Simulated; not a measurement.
In2SbN as one 4-atom ordering (P3m1) on the wurtzite lattice, relaxed with r2SCAN. Space group P3m1 (No. 156), trigonal; a = 3.923 Å, c = 7.180 Å in the conventional setting, 23.92 Å³ an atom. N is surrounded by 4 In at 2.15–2.32 Å; Sb is surrounded by 4 In at 2.77–2.94 Å; In is surrounded by 1 N at 2.15 Å and 3 Sb at 2.77 Å; In is surrounded by 3 N at 2.32 Å and 1 Sb at 2.94 Å.

```xyz
4
Lattice="3.9227 0.0000 0.0000 -1.9614 3.3972 0.0000 0.0000 0.0000 7.1797" Properties=species:S:1:pos:R:3 pbc="T T T"
N     1.9614    1.1324    0.0040
Sb    0.0000    2.2648    3.4382
In    1.9614    1.1324    5.0306
In    0.0000    2.2648    0.5019
```

The questions ask for values computed with a PAW code on this geometry. Values at 0 K without nuclear motion; no magnetic order is allowed, and the phase may be a hypothetical one.

(1) What gap does PBE give, and where are the band edges?

(2) Estimate the gap with PBE+SOC on 12×12×4.

(3) Estimate the gap with r2SCAN on 12×12×4.

(4) What do these levels agree on?

Answers

(1) PBE gives no gap: the lowest nominally empty band dips 1.31 eV below the top of the last filled one (its bottom at K–Γ (0.60 of the way from K), the top at Γ), so the cell is a metal or semimetal at this level.

(2) With PBE+SOC the bands overlap by 1.04 eV (counted from 1, band 46 peaks at Γ and band 47 bottoms out at K–Γ (0.60 of the way from K)): no gap.

(3) With r2SCAN the bands overlap by 1.32 eV (counted from 1, band 23 peaks at Γ and band 24 bottoms out at K–Γ (0.60 of the way from K)): no gap.

(4) No level opens a gap, but no hybrid is among them, and semilocal functionals can close a real gap.

Only the levels marked +SOC include spin-orbit coupling.

Where an edge lies off the special points, it is a point of the mesh or the k point where a search put PBE's edge or least direct gap, reused for the other functionals, whose own edges may lie a little apart.

Timing: 5 timed runs behind this (inputs of 4 atoms) took 25 s to 2.5 min of wall time each (median 1.7 min), on 2 threads of Arm Neoverse N1. Of these: PBE band structure, 25 s; r2SCAN single point, 51 s; r2SCAN relaxation, 1.7 min; PBE relaxation, 2.5 min. Launch command: `dft run input.yaml --threads 2 --pin off --max-ram 2211MiB --backend cpu --events-out ev --progress --plain --runs-dir out`. Each time covers all that its run computed. The hosts were shared with other jobs. The program was a development build.
